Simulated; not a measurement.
## What DFT gives for YbP

```
Yb P
1.0
     3.90486    0.00000    0.00000
    -2.04496    3.35973    0.00000
     0.00000    0.00000   21.86817
Yb P
3 3
Direct
  0.45761 0.56783 0.02183
  0.08372 0.92695 0.18080
  0.86523 0.34744 0.33143
  0.76389 0.23856 0.11568
  0.44810 0.60444 0.24719
  0.02595 0.85990 0.40779
```

Level: r2SCAN, with U_eff = 4.76 eV on Yb f (all-electron-ortho-atomic projectors), collinear spin; 500 eV; 5×5×1 Γ-centred mesh; fermi-dirac occupations (width 0.1 eV); the program, fixed geometry.

Magnetic state (reached from a saved solution, and it need not be the lowest): Yb2 up, Yb3 up, P6 up.

Question: How large are the moments?

Answer: Yb2 +0.97, Yb3 +1.01, P6 +0.84 μB of spin moment in Bader basins; net size 2.48 μB a cell.

Question: Give the Bader charges.

Answer: Bader charges in e: Yb +0.90 to +1.71, P -1.73 to -0.90. In the mean Yb gives up most and P takes most.

Question: Which atom feels the largest force, and which way?

Answer: The largest is on P4: 2.64 eV/Å, components (-0.28, 0.37, -2.60). It makes 133° with the line to a nearest neighbour, Yb2 at 2.58 Å.

Question: Metal or insulator?

Answer: It is a metal, with about 3.2 states/eV a cell as the mean within 0.25 eV of the Fermi level, mostly P p (50 %), Yb d (26 %) and Yb f (14 %).

Origin: a slab in vacuum, so it need not be a known compound. Caveats: the exchange-correlation potential is rough where the density is thin; the k mesh is coarse if the cell is a metal; atoms or cell far from equilibrium; stress is the mean over slab and vacuum.

Time and hardware: the run behind this (6 atoms in its input) took 13 min (wall time) on one thread (processor not recorded). The program was a development build.
